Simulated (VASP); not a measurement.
# H₂Te: anharmonic free energy of a molecule in internal coordinates

H₂Te, molecule in box, 3 atoms in the cell. PBE, thermodynamic integration from a harmonic reference in internal coordinates; PAW potentials Te, H (PBE set).

Temperature (K): 300; Time per coupling point (ps): 150; Force field (from an earlier run): trained on the fly.

## Input

INCAR.step1:
```
ANDERSEN_PROB = 0.014
ENCUT = 250
IBRION = 0
ISIF = 2
ISMEAR = 0
ISYM = 0
LCHARG = False
LWAVE = False
MDALGO = 1
ML_LMLFF = True
ML_MODE = run
ML_OUTBLOCK = 10
NSW = 214290
NWRITE = 0
POTIM = 0.7
PREC = Normal
RANDOM_SEED = 707384 0 0
SIGMA = 0.05
TEBEG = 300
TILAMBDA = 0.019855
```

INCAR.step2, as INCAR.step1 but for:
```
- RANDOM_SEED = 707384 0 0
- TILAMBDA = 0.019855
+ RANDOM_SEED = 248397 0 0
+ TILAMBDA = 0.101667
```

INCAR.step3 to INCAR.step8 change the same tags again: RANDOM_SEED = 360651 0 0, 832991 0 0, 589402 0 0, 771645 0 0, 27605 0 0, 570716 0 0; TILAMBDA = 0.237234, 0.408283, 0.591717, 0.762766, 0.898333, 0.980145.

KPOINTS:
```
k-points
0
Gamma
  1 1 1
```

ICONST:
```
R 1 2 3
R 1 3 3
A 2 1 3 3
```

POSCAR:
```
TeH2
   1.00000000000000
     7.5000000000000000    0.0000000000000000    0.0000000000000000
     0.0000000000000000    8.0000000000000000    0.0000000000000000
     0.0000000000000000    0.0000000000000000    7.0000000000000000
  Te              H
     1     2
Direct
     0.5614601806521523    0.3391516626263598    0.6586043652127046
     0.7173774272309016    0.3502426732553011    0.4870135928744446
     0.4003496015811130    0.3512139407936671    0.4924141724143729
```

Commands (each step's output is kept before the next begins):
```
cat potpaw_PBE.64/Te/POTCAR potpaw_PBE.64/H/POTCAR > POTCAR
cp ../ML_FF ML_FF
cp ../HESSEMAT HESSEMAT
cp ../POSCAR.min POSCAR
cp INCAR.step1 INCAR
mpirun -np 4 vasp_gam > vasp.out
cp ../POSCAR.min POSCAR
cp INCAR.step2 INCAR
mpirun -np 4 vasp_gam > vasp.out
cp ../POSCAR.min POSCAR
cp INCAR.step3 INCAR
mpirun -np 4 vasp_gam > vasp.out
cp ../POSCAR.min POSCAR
cp INCAR.step4 INCAR
mpirun -np 4 vasp_gam > vasp.out
cp ../POSCAR.min POSCAR
cp INCAR.step5 INCAR
mpirun -np 4 vasp_gam > vasp.out
cp ../POSCAR.min POSCAR
cp INCAR.step6 INCAR
mpirun -np 4 vasp_gam > vasp.out
cp ../POSCAR.min POSCAR
cp INCAR.step7 INCAR
mpirun -np 4 vasp_gam > vasp.out
cp ../POSCAR.min POSCAR
cp INCAR.step8 INCAR
mpirun -np 4 vasp_gam > vasp.out
```

## Result

- Anharmonic free energy (meV a molecule): 21.5
- Standard error (meV a molecule): 0.16

Integrand over the coupling parameter:

| Lambda | Weight | Integrand (meV/atom) | Standard error |
|---|---|---|---|
| 0.0199 | 0.0506 | 7.99 | 0.17 |
| 0.1017 | 0.1112 | 8.17 | 0.12 |
| 0.2372 | 0.1569 | 7.68 | 0.12 |
| 0.4083 | 0.1813 | 7.45 | 0.15 |
| 0.5917 | 0.1813 | 6.82 | 0.12 |
| 0.7628 | 0.1569 | 6.68 | 0.17 |
| 0.8983 | 0.1112 | 6.23 | 0.13 |
| 0.9801 | 0.0506 | 6.20 | 0.10 |

ICONST:
```
R 1 2 3
R 1 3 3
A 2 1 3 3
```

REPORT:
```
TILAMBDA =  0.98014500
                MDALGO =   1
         ANDERSEN_PROB =  0.01400000
               SCALING =       0
                 CNEXP =     9.000   14.000
           RANDOM_SEED =            570716                0                0

   original number of atomic DOF:          6
   number of independent constraints:      0
   number of active DOF:                   6

  Atomic velocities initialized by STEP_tb

========================================
         MD step No.      10
========================================

  >Thermodynamic Integration
              E(lambda=0)       E(lambda=1)         E(1)-E(0)
   e_ti>   -0.89977950E+01   -0.89975414E+01    0.25356345E-03

  >Harmonic_coord
   hc> R          1.67483         1.67870
   hc> R          1.68252         1.68009
   hc> A          1.44241         1.57332

  >Energies
                    E_tot             E_pot             E_kin               EPS                ES
   e_b>   -0.89533374E+01   -0.89975414E+01    0.44204045E-01    0.00000000E+00    0.00000000E+00

  >Temperature
               T_sim     T_inst
   tmprt>    300.000    170.988

  >Thermostat, num. of collisions:                0

           RANDOM_SEED =            570716              285                0

[... 21427 further written steps ...]

========================================
         MD step No.  214290
========================================

  >Thermodynamic Integration
              E(lambda=0)       E(lambda=1)         E(1)-E(0)
   e_ti>   -0.89451837E+01   -0.89182639E+01    0.26919732E-01

  >Harmonic_coord
   hc> R          1.63930         1.67870
   hc> R          1.66955         1.68009
   hc> A          1.38302         1.57332

  >Energies
                    E_tot             E_pot             E_kin               EPS                ES
   e_b>   -0.87863588E+01   -0.89182639E+01    0.13190512E+00    0.00000000E+00    0.00000000E+00

  >Temperature
               T_sim     T_inst
   tmprt>    300.000    510.229

  >Thermostat, num. of collisions:                0

           RANDOM_SEED =            570716           785845                5
```

REPORT.step1:
```
TILAMBDA =  0.01985500
                MDALGO =   1
         ANDERSEN_PROB =  0.01400000
               SCALING =       0
                 CNEXP =     9.000   14.000
           RANDOM_SEED =            707384                0                0

   original number of atomic DOF:          6
   number of independent constraints:      0
   number of active DOF:                   6

  Atomic velocities initialized by STEP_tb

========================================
         MD step No.      10
========================================

  >Thermodynamic Integration
              E(lambda=0)       E(lambda=1)         E(1)-E(0)
   e_ti>   -0.90058004E+01   -0.90050539E+01    0.74649810E-03

  >Harmonic_coord
   hc> R          1.70341         1.67870
   hc> R          1.63235         1.68009
   hc> A          1.54489         1.57332

  >Energies
                    E_tot             E_pot             E_kin               EPS                ES
   e_b>   -0.89574247E+01   -0.90050539E+01    0.47629171E-01    0.00000000E+00    0.00000000E+00

  >Temperature
               T_sim     T_inst
   tmprt>    300.000    184.237

  >Thermostat, num. of collisions:                0

           RANDOM_SEED =            707384              285                0

[... 21427 further written steps ...]

========================================
         MD step No.  214290
========================================

  >Thermodynamic Integration
              E(lambda=0)       E(lambda=1)         E(1)-E(0)
   e_ti>   -0.89559906E+01   -0.89502624E+01    0.57281741E-02

  >Harmonic_coord
   hc> R          1.76998         1.67870
   hc> R          1.65866         1.68009
   hc> A          1.52745         1.57332

  >Energies
                    E_tot             E_pot             E_kin               EPS                ES
   e_b>   -0.88297129E+01   -0.89502624E+01    0.12054950E+00    0.00000000E+00    0.00000000E+00

  >Temperature
               T_sim     T_inst
   tmprt>    300.000    466.303

  >Thermostat, num. of collisions:                0

           RANDOM_SEED =            707384           785845                5
```

REPORT.step2:
```
TILAMBDA =  0.10166700
                MDALGO =   1
         ANDERSEN_PROB =  0.01400000
               SCALING =       0
                 CNEXP =     9.000   14.000
           RANDOM_SEED =            248397                0                0

   original number of atomic DOF:          6
   number of independent constraints:      0
   number of active DOF:                   6

  Atomic velocities initialized by STEP_tb

========================================
         MD step No.      10
========================================

  >Thermodynamic Integration
              E(lambda=0)       E(lambda=1)         E(1)-E(0)
   e_ti>   -0.90225829E+01   -0.90223002E+01    0.28275260E-03

  >Harmonic_coord
   hc> R          1.69360         1.67870
   hc> R          1.69952         1.68009
   hc> A          1.52814         1.57332

  >Energies
                    E_tot             E_pot             E_kin               EPS                ES
   e_b>   -0.89707722E+01   -0.90223002E+01    0.51527953E-01    0.00000000E+00    0.00000000E+00

  >Temperature
               T_sim     T_inst
   tmprt>    300.000    199.318

  >Thermostat, num. of collisions:                0

           RANDOM_SEED =            248397              285                0

[... 21427 further written steps ...]

========================================
         MD step No.  214290
========================================

  >Thermodynamic Integration
              E(lambda=0)       E(lambda=1)         E(1)-E(0)
   e_ti>   -0.89250350E+01   -0.88962751E+01    0.28759892E-01

  >Harmonic_coord
   hc> R          1.68045         1.67870
   hc> R          1.72169         1.68009
   hc> A          1.78886         1.57332

  >Energies
                    E_tot             E_pot             E_kin               EPS                ES
   e_b>   -0.88242505E+01   -0.88962751E+01    0.72024543E-01    0.00000000E+00    0.00000000E+00

  >Temperature
               T_sim     T_inst
   tmprt>    300.000    278.602

  >Thermostat, num. of collisions:                0

           RANDOM_SEED =            248397           785846                5
```

REPORT.step3:
```
TILAMBDA =  0.23723400
                MDALGO =   1
         ANDERSEN_PROB =  0.01400000
               SCALING =       0
                 CNEXP =     9.000   14.000
           RANDOM_SEED =            360651                0                0

   original number of atomic DOF:          6
   number of independent constraints:      0
   number of active DOF:                   6

  Atomic velocities initialized by STEP_tb

========================================
         MD step No.      10
========================================

  >Thermodynamic Integration
              E(lambda=0)       E(lambda=1)         E(1)-E(0)
   e_ti>   -0.90154203E+01   -0.90148588E+01    0.56150471E-03

  >Harmonic_coord
   hc> R          1.67704         1.67870
   hc> R          1.69075         1.68009
   hc> A          1.48551         1.57332

  >Energies
                    E_tot             E_pot             E_kin               EPS                ES
   e_b>   -0.89529684E+01   -0.90148588E+01    0.61890345E-01    0.00000000E+00    0.00000000E+00

  >Temperature
               T_sim     T_inst
   tmprt>    300.000    239.401

  >Thermostat, num. of collisions:                0

           RANDOM_SEED =            360651              285                0

[... 21427 further written steps ...]

========================================
         MD step No.  214290
========================================

  >Thermodynamic Integration
              E(lambda=0)       E(lambda=1)         E(1)-E(0)
   e_ti>   -0.90213987E+01   -0.89902757E+01    0.31123080E-01

  >Harmonic_coord
   hc> R          1.70425         1.67870
   hc> R          1.65905         1.68009
   hc> A          1.59193         1.57332

  >Energies
                    E_tot             E_pot             E_kin               EPS                ES
   e_b>   -0.89158702E+01   -0.89902757E+01    0.74405425E-01    0.00000000E+00    0.00000000E+00

  >Temperature
               T_sim     T_inst
   tmprt>    300.000    287.811

  >Thermostat, num. of collisions:                0

           RANDOM_SEED =            360651           785845                5
```

REPORT.step4:
```
TILAMBDA =  0.40828300
                MDALGO =   1
         ANDERSEN_PROB =  0.01400000
               SCALING =       0
                 CNEXP =     9.000   14.000
           RANDOM_SEED =            832991                0                0

   original number of atomic DOF:          6
   number of independent constraints:      0
   number of active DOF:                   6

  Atomic velocities initialized by STEP_tb

========================================
         MD step No.      10
========================================

  >Thermodynamic Integration
              E(lambda=0)       E(lambda=1)         E(1)-E(0)
   e_ti>   -0.90181628E+01   -0.90183396E+01   -0.17680230E-03

  >Harmonic_coord
   hc> R          1.71040         1.67870
   hc> R          1.66707         1.68009
   hc> A          1.53087         1.57332

  >Energies
                    E_tot             E_pot             E_kin               EPS                ES
   e_b>   -0.89589855E+01   -0.90183396E+01    0.59354160E-01    0.00000000E+00    0.00000000E+00

  >Temperature
               T_sim     T_inst
   tmprt>    300.000    229.591

  >Thermostat, num. of collisions:                0

           RANDOM_SEED =            832991              285                0

[... 21427 further written steps ...]

========================================
         MD step No.  214290
========================================

  >Thermodynamic Integration
              E(lambda=0)       E(lambda=1)         E(1)-E(0)
   e_ti>   -0.90121646E+01   -0.89700586E+01    0.42105968E-01

  >Harmonic_coord
   hc> R          1.64943         1.67870
   hc> R          1.64883         1.68009
   hc> A          1.62231         1.57332

  >Energies
                    E_tot             E_pot             E_kin               EPS                ES
   e_b>   -0.89268845E+01   -0.89700586E+01    0.43174096E-01    0.00000000E+00    0.00000000E+00

  >Temperature
               T_sim     T_inst
   tmprt>    300.000    167.004

  >Thermostat, num. of collisions:                0

           RANDOM_SEED =            832991           785845                5
```

REPORT.step5:
```
TILAMBDA =  0.59171700
                MDALGO =   1
         ANDERSEN_PROB =  0.01400000
               SCALING =       0
                 CNEXP =     9.000   14.000
           RANDOM_SEED =            589402                0                0

   original number of atomic DOF:          6
   number of independent constraints:      0
   number of active DOF:                   6

  Atomic velocities initialized by STEP_tb

========================================
         MD step No.      10
========================================

  >Thermodynamic Integration
              E(lambda=0)       E(lambda=1)         E(1)-E(0)
   e_ti>   -0.90198736E+01   -0.90192017E+01    0.67193556E-03

  >Harmonic_coord
   hc> R          1.68655         1.67870
   hc> R          1.71038         1.68009
   hc> A          1.53016         1.57332

  >Energies
                    E_tot             E_pot             E_kin               EPS                ES
   e_b>   -0.89827517E+01   -0.90192017E+01    0.36449962E-01    0.00000000E+00    0.00000000E+00

  >Temperature
               T_sim     T_inst
   tmprt>    300.000    140.994

  >Thermostat, num. of collisions:                0

           RANDOM_SEED =            589402              285                0

[... 21427 further written steps ...]

========================================
         MD step No.  214290
========================================

  >Thermodynamic Integration
              E(lambda=0)       E(lambda=1)         E(1)-E(0)
   e_ti>   -0.89382666E+01   -0.89183000E+01    0.19966655E-01

  >Harmonic_coord
   hc> R          1.62931         1.67870
   hc> R          1.66570         1.68009
   hc> A          1.38547         1.57332

  >Energies
                    E_tot             E_pot             E_kin               EPS                ES
   e_b>   -0.88414254E+01   -0.89183000E+01    0.76874595E-01    0.00000000E+00    0.00000000E+00

  >Temperature
               T_sim     T_inst
   tmprt>    300.000    297.362

  >Thermostat, num. of collisions:                0

           RANDOM_SEED =            589402           785845                5
```

REPORT.step6:
```
TILAMBDA =  0.76276600
                MDALGO =   1
         ANDERSEN_PROB =  0.01400000
               SCALING =       0
                 CNEXP =     9.000   14.000
           RANDOM_SEED =            771645                0                0

   original number of atomic DOF:          6
   number of independent constraints:      0
   number of active DOF:                   6

  Atomic velocities initialized by STEP_tb

========================================
         MD step No.      10
========================================

  >Thermodynamic Integration
              E(lambda=0)       E(lambda=1)         E(1)-E(0)
   e_ti>   -0.89983769E+01   -0.90006226E+01   -0.22457161E-02

  >Harmonic_coord
   hc> R          1.73303         1.67870
   hc> R          1.65304         1.68009
   hc> A          1.60822         1.57332

  >Energies
                    E_tot             E_pot             E_kin               EPS                ES
   e_b>   -0.89532744E+01   -0.90006226E+01    0.47348245E-01    0.00000000E+00    0.00000000E+00

  >Temperature
               T_sim     T_inst
   tmprt>    300.000    183.150

  >Thermostat, num. of collisions:                0

           RANDOM_SEED =            771645              285                0

[... 21427 further written steps ...]

========================================
         MD step No.  214290
========================================

  >Thermodynamic Integration
              E(lambda=0)       E(lambda=1)         E(1)-E(0)
   e_ti>   -0.89882519E+01   -0.89655317E+01    0.22720212E-01

  >Harmonic_coord
   hc> R          1.64700         1.67870
   hc> R          1.70395         1.68009
   hc> A          1.44915         1.57332

  >Energies
                    E_tot             E_pot             E_kin               EPS                ES
   e_b>   -0.88803225E+01   -0.89655317E+01    0.85209182E-01    0.00000000E+00    0.00000000E+00

  >Temperature
               T_sim     T_inst
   tmprt>    300.000    329.602

  >Thermostat, num. of collisions:                0

           RANDOM_SEED =            771645           785845                5
```

REPORT.step7:
```
TILAMBDA =  0.89833300
                MDALGO =   1
         ANDERSEN_PROB =  0.01400000
               SCALING =       0
                 CNEXP =     9.000   14.000
           RANDOM_SEED =             27605                0                0

   original number of atomic DOF:          6
   number of independent constraints:      0
   number of active DOF:                   6

  Atomic velocities initialized by STEP_tb

========================================
         MD step No.      10
========================================

  >Thermodynamic Integration
              E(lambda=0)       E(lambda=1)         E(1)-E(0)
   e_ti>   -0.90290496E+01   -0.90279140E+01    0.11355248E-02

  >Harmonic_coord
   hc> R          1.66897         1.67870
   hc> R          1.68545         1.68009
   hc> A          1.55145         1.57332

  >Energies
                    E_tot             E_pot             E_kin               EPS                ES
   e_b>   -0.89533608E+01   -0.90279140E+01    0.74553278E-01    0.00000000E+00    0.00000000E+00

  >Temperature
               T_sim     T_inst
   tmprt>    300.000    288.383

  >Thermostat, num. of collisions:                0

           RANDOM_SEED =             27605              285                0

[... 21427 further written steps ...]

========================================
         MD step No.  214290
========================================

  >Thermodynamic Integration
              E(lambda=0)       E(lambda=1)         E(1)-E(0)
   e_ti>   -0.89737841E+01   -0.89312265E+01    0.42557599E-01

  >Harmonic_coord
   hc> R          1.63645         1.67870
   hc> R          1.67137         1.68009
   hc> A          1.72449         1.57332

  >Energies
                    E_tot             E_pot             E_kin               EPS                ES
   e_b>   -0.89178881E+01   -0.89312265E+01    0.13338377E-01    0.00000000E+00    0.00000000E+00

  >Temperature
               T_sim     T_inst
   tmprt>    300.000     51.595

  >Thermostat, num. of collisions:                0

           RANDOM_SEED =             27605           785845                5
```

Limits: ML_FF is the force field of an earlier training run on this subject; POSCAR.min is its relaxed minimum; HESSEMAT holds the Hessian at that minimum; the nuclei move classically; forces come from a force field fitted to DFT on this subject alone; the box is small, so the result also holds how the molecule's energy changes with its orientation towards its periodic images, which isn't anharmonicity.

VASP 6.6.1 took 260 s on 4 cores (Intel Xeon 6975P-C (Granite Rapids)), a shared host.
